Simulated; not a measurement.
# Is this Ir₃Ru₂ structure a true minimum?

The structure comes from a generated guess, relaxed at this level; another structure or a mixture of phases may lie lower.

Computed with an electronic-structure code, DFT PBE, scalar-relativistic, plane waves, PAW. Settings: cutoff 420 eV, Γ-centred mesh 18×18×2 on the computed 10-atom cell, Gaussian smearing of 0.10 eV; no spin polarisation.

The cell below (10 atoms, space group P-6m2 (No. 187)) is relaxed within its symmetry.

```
CELL_PARAMETERS angstrom
2.73931 0.00000 0.00000
-1.36965 2.37231 0.00000
0.00000 0.00000 21.90203
ATOMIC_POSITIONS crystal
Ru 0.33333 0.66667 0.89950
Ru 0.33333 0.66667 0.10050
Ru 0.66667 0.33333 0.19626
Ru 0.66667 0.33333 0.80374
Ir 0.33333 0.66667 0.29533
Ir 0.33333 0.66667 0.50000
Ir 0.33333 0.66667 0.70467
Ir 0.66667 0.33333 0.00000
Ir 0.66667 0.33333 0.39797
Ir 0.66667 0.33333 0.60203
```

For the test it was strained at random (σ = 1.5 % a component), the atoms were moved at random (σ = 0.10 Å), and all was relaxed again on a coarse 12×12×1 mesh (in the run’s order of axes) with 0.20 eV smearing, with no symmetry imposed.

Spin–orbit coupling, which can matter for Ir, is left out.

**Question.** Does it come back?

**Answer.** It returns, within 1 meV/atom of the unmoved cell on that mesh and with the same symmetry when read at 0.1 Å. No instability shows in this cell; modes of other wave vectors, which need another repeat, aren't tested.

Wall times with 10 atoms in the input, where recorded: PBE single point, 5.3 s; PBE cell relaxation (2 runs), 2.1 to 2.7 min each. They ran on 4 threads of Arm Neoverse V2. Launch command: `dft run input.yaml --threads 4 --pin off --max-ram 8192MiB --backend cpu --events-out ev --progress --plain --runs-dir out`. The times give a sense of scale, and aren't a controlled comparison. The hosts were shared, and the program was a development build.
